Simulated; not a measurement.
Input

```yaml
crystal:
  lattice:
    - [3.6706336504, 0.0, 0.0]
    - [-1.8353168252, 3.1788619893, 0.0]
    - [0.0, 0.0, 5.9245145275]
  atoms:
    - { symbol: Ho, position: [0.3333333333, 0.6666666667, 0.25], spin: 3.539 }
    - { symbol: Ho, position: [0.6666666667, 0.3333333333, 0.75], spin: 3.539 }
hamiltonian:
  xc: rpbe
  pseudopotentials:
    kind: paw
    paw:
      Ho: "pseudopotentials/Ho.paw"
basis:
  ecutwfc: 420
  fft_grid_basis: typed
kpoints:
  mp_grid: { grid: [13, 13, 7], shift: [0, 0, 0] }
magnetization:
  spin_polarized: true
scf:
  occupations: { method: fermi_dirac, width: 0.05 }
output:
  stress: true
```

Output

```
Warning: where this run starts from atoms, the 4f shell of Ho (site 0, from 0) starts with a moment of 3.52 μB, by Hund's first rule and in the place of the 3.54 μB that the deck gives it, the electrons of either spin spread evenly over its orbitals. The first iterations hold it so, then one of them chooses the order of the orbitals in the run's own bands; that SCF has its whole band count from the start. From atoms the spins of two such shells start parallel, and a state with them opposed can lie lower; the other sense is tried behind the close alone, where the run goes by scf.lower_state_search: standard or full and nothing bars that. To start from spheres of the given moment, with no order chosen, type scf.initial_density.shell_occupations: []
Warning: where this run starts from atoms, the 4f shell of Ho (site 1, from 0) starts with a moment of 3.52 μB, by Hund's first rule and in the place of the 3.54 μB that the deck gives it, the electrons of either spin spread evenly over its orbitals. The first iterations hold it so, then one of them chooses the order of the orbitals in the run's own bands; that SCF has its whole band count from the start. From atoms the spins of two such shells start parallel, and a state with them opposed can lie lower; the other sense is tried behind the close alone, where the run goes by scf.lower_state_search: standard or full and nothing bars that. To start from spheres of the given moment, with no order chosen, type scf.initial_density.shell_occupations: []
Engine: dft, x86_64-unknown-linux-gnu
Pseudopotentials: kind: paw
Pseudopotential: Ho, paw, valence charge 21, recommended cutoff 420 eV (normal) 
Functional definition: RPBE
  parameter kappa = 0.804
  parameter beta = 0.06672455060314922
  exchange = rpbe_x(kappa = kappa, mu = beta*pi^2/3)
  correlation = pbe_c(beta = beta)
Crystal: 2 atoms, lattice volume = 69.130 Å³
Basis set: ecut = 420 eV, 1363 PW (Γ)
Bands: 30, of which v1, the nominal top of the filled ones, is band 21 counted from 1 (20 counted from 0)
Symmetry: 24 space group operations
Space group: P63/mmc (ITA 194), of the structure as read, at distance tolerance 4.1e-5 Å
Magnetic group: BNS 194.263 (UNI 1493), of the structure as read, at distance tolerance 4.1e-5 Å
k-points: 84 of 1183
Non-local potential: Ho, projectors of the file, l = 0: 3, l = 1: 2, l = 2: 2, l = 3: 3
PAW form: soft (Blöchl's): semilocal exchange-correlation on the pseudo side does not see the compensation charge
PAW frozen core: Ho, regenerated for the run's functional, and the local potential with it (the file was generated under x = pbe(κ = 0.804, μ = 0.2195149727645171), c = pbe(β = 0.06672455060314922))
PAW one-centre angular grid: Ho, 590 points (default); XC on 64 Gauss nodes
Initial density: superposition of atomic densities (chi_scale 0.1, normalization cell)
Initial wavefunctions: pseudopotential atomic-orbital guess
Functional: x = rpbe, c = pbe(β = 0.06672455060314922)
SCF iter   1: F=—  HF=-22660.610705 eV  |F-HF|=—  |Δ(HF+E_count)|=         —  Δρ=1.70e-2 (↑4.59e-3 ↓1.70e-2)  dr2=2.50e-1  dr2_m=4.05e-2  M=6.985 μB ∫|m|=7.074 μB  β_m=0.30  ethr=3.10e-3  ⟨swp⟩=5.5  Hψ=18943  notcnv=0  defer=14
spin=Collinear: Kerker preconditioning applied to the charge; magnetization (m = ρ↑ − ρ↓) channel mixes plain (no charge-response kernel on spin).
SCF iter   2: F=—  HF=-22660.284288 eV  |F-HF|=—  |Δ(HF+E_count)|=   3.26e-1  Δρ=1.01e-2 (↑4.46e-3 ↓1.01e-2)  dr2=9.52e-2  dr2_m=2.13e-2  M=6.946 μB ∫|m|=7.070 μB  β_m=0.55  ethr=5.96e-4  ⟨swp⟩=3.1  Hψ=10198  notcnv=0  defer=17
SCF iter   3: F=—  HF=-22660.385857 eV  |F-HF|=—  |Δ(HF+E_count)|=   1.02e-1  Δρ=7.67e-3 (↑3.06e-3 ↓7.67e-3)  dr2=7.82e-2  dr2_m=4.62e-3  M=6.862 μB ∫|m|=7.139 μB  β_m=0.49  ethr=2.27e-4  ⟨swp⟩=2.9  Hψ=9097  notcnv=0  defer=17
SCF iter   4: F=—  HF=-22660.237951 eV  |F-HF|=—  |Δ(HF+E_count)|=   1.48e-1  Δρ=1.56e-3 (↑1.48e-3 ↓1.56e-3)  dr2=4.87e-3  dr2_m=4.62e-4  M=6.774 μB ∫|m|=7.161 μB  β_m=0.74  ethr=1.86e-4  ⟨swp⟩=3.4  Hψ=10569  notcnv=0  defer=17
...
SCF iter  19: F=—  HF=-22661.701318 eV  |F-HF|=—  |Δ(HF+E_count)|=   8.09e-7  Δρ=1.50e-5 (↑4.57e-6 ↓1.50e-5)  dr2=1.60e-7  dr2_m=2.06e-8  M=7.050 μB ∫|m|=7.073 μB  β_m=1.00  ethr=7.00e-11  ⟨swp⟩=3.6  Hψ=30707  notcnv=0  defer=58
SCF iter  20: F=—  HF=-22661.701318 eV  |F-HF|=—  |Δ(HF+E_count)|=   4.24e-7  Δρ=1.50e-5 (↑2.03e-6 ↓1.50e-5)  dr2=1.28e-7  dr2_m=2.81e-8  M=7.050 μB ∫|m|=7.073 μB  β_m=0.66  ethr=7.00e-11  ⟨swp⟩=3.1  Hψ=23521  notcnv=0  defer=58
SCF iter  21: F=—  HF=-22661.701319 eV  |F-HF|=—  |Δ(HF+E_count)|=   7.19e-7  Δρ=6.49e-6 (↑1.78e-6 ↓6.49e-6)  dr2=1.08e-8  dr2_m=7.02e-9  M=7.050 μB ∫|m|=7.073 μB  β_m=0.28  ethr=7.00e-11  ⟨swp⟩=3.4  Hψ=26415  notcnv=0  defer=58
SCF iter  22: F=—  HF=-22661.701320 eV  |F-HF|=—  |Δ(HF+E_count)|=   5.66e-7  Δρ=5.46e-6 (↑2.39e-6 ↓5.46e-6)  dr2=3.30e-9  dr2_m=6.94e-9  M=7.050 μB ∫|m|=7.073 μB  β_m=0.24  ethr=2.58e-11  ⟨swp⟩=3.2  Hψ=25498  notcnv=0  defer=58
SCF iter  23: F=—  HF=-22661.701320 eV  |F-HF|=—  |Δ(HF+E_count)|=   7.71e-7  Δρ=5.07e-6 (↑2.41e-6 ↓5.07e-6)  dr2=2.26e-9  dr2_m=6.66e-9  M=7.050 μB ∫|m|=7.073 μB  β_m=0.32  ethr=7.86e-12  ⟨swp⟩=3.1  Hψ=27435  notcnv=0  defer=58
SCF iter  24: F=-22661.701322 eV  HF=-22661.701322 eV  |F-HF|=5.04e-9  |Δ(HF+E_count)|=   1.32e-6  Δρ=8.03e-6 (↑2.02e-6 ↓8.03e-6)  dr2=2.59e-8  dr2_m=1.07e-8  M=7.050 μB ∫|m|=7.073 μB  ethr=5.38e-12  ⟨swp⟩=3.3  Hψ=55536  notcnv=0
SCF 2 converged in 24 iterations: F = -22661.701322 eV  dr2 = 2.59e-8
SCF converged after 24 iterations
Magnetization: 7.0501 μB (24.5251 up, 17.4749 down)
Absolute magnetization: 7.0630 μB (∫|ρ↑−ρ↓|, with the PAW one-centre terms)
Spin contamination: 0.1083 ħ² per cell (⟨S²⟩ above its minimum at these occupations)
Per-site moments (μB) at R_I (Å): [(3.5046448924208367, 1.5024375722207897), (3.504644892420835, 1.5024375722207897)]
Free energy (F): -22661.701322 eV
Harris-Foulkes:  -22661.701322 eV  (|F-HF|=5.04e-9)
Internal energy: -22661.630945 eV  (E = F + TS)
E sigma→0 (E₀):  -22661.666133 eV
Entropy (-TS):   -0.070377 eV (-35.189 meV/atom)
Fermi energy:    11.338936 eV
--- Per-component energies (eV) ---
  E_band       = -29.062095
  E_kinetic    = 730.673812
  E_local      = -8060.926448  (includes V_loc(G=0)·N_el)
  E_nonlocal   = 1270.488560
  E_hartree    = 3452.690867
  E_xc         = -385.055173
  E_vxc        = -439.868388  (∫ρ·V_xc dr)
  E_paw        = -14039.012245  (= ΣΔE_a)
  E_vpaw       = -434.826967  (= ΣTr[D̂ρ^β])
  E_aug_tail   = 0.000076  (compensation charges beyond the density's cutoff)
  E_ewald      = -5630.199583
  E_core_change = -0.290810  (= ΣΔE_core)
  E_smearing   = -0.070377  (= −TS)
  E_closure    = 0.000000  (closes the sum)
  Σ components = -22661.701322   (vs F -22661.701322, Δ=0.00e0)
--- Stress (GPa, compression-positive) ---
        1.651800      -0.001673       0.000000
        0.001673       1.651800      -0.000000
       -0.000000      -0.000000       1.912966
  P = ⅓ Tr σ = 1.7389 GPa (17.389 kbar)
--- Band table (eV; the first three rows and the last of 400) ---
  k-point 0 ↑: bands = ["-36.8215", "-36.7878", "-12.0879", "-11.6912", "-11.6912", "-11.6224", "-11.6224", "-11.5922", "6.3461", "8.3771", "8.3771", "8.3783", "8.3948", "8.3959", "8.3959", "8.8297", "8.8627", "9.1965", "9.2422", "9.2899", "9.2899", "9.3013", "9.3013", "9.4470", "12.0441", "13.6032", "13.6032", "13.7012", "14.2143", "14.2143"]
  k-point 1 ↑: bands = ["-36.8198", "-36.7894", "-12.0646", "-11.6879", "-11.6879", "-11.6258", "-11.6258", "-11.6181", "6.4756", "8.3780", "8.3780", "8.3780", "8.3947", "8.3952", "8.3952", "8.8240", "8.8671", "9.1738", "9.2433", "9.2906", "9.2906", "9.3023", "9.3023", "9.3054", "12.0254", "13.5450", "13.5450", "13.5658", "14.1100", "14.1100"]
  k-point 2 ↑: bands = ["-36.8151", "-36.7941", "-11.9987", "-11.6899", "-11.6783", "-11.6783", "-11.6354", "-11.6354", "6.8499", "8.3772", "8.3802", "8.3802", "8.3932", "8.3932", "8.3944", "8.7611", "8.8404", "8.8754", "9.2078", "9.2506", "9.2929", "9.2929", "9.3038", "9.3038", "12.0911", "13.2115", "13.4750", "13.4750", "13.8768", "13.8768"]
  k-point 199 ↓: bands = ["-35.2258", "-35.2224", "-10.8962", "-10.8609", "-10.8232", "-10.7254", "-10.6759", "-10.6351", "10.7275", "10.8057", "10.8864", "10.9122", "10.9195", "10.9489", "11.0359", "11.2195", "11.3077", "11.3664", "11.3722", "11.4436", "12.2306", "12.2491", "12.3098", "12.3106", "12.3424", "12.4111", "12.9850", "12.9891", "14.2667", "16.8480"]
```

With an open f shell the SCF can settle in more than one state.

Cost: the RPBE equation of state behind this (2 atoms in its input) took 73 s of wall time on 4 threads (processor not recorded). The program was a development build.
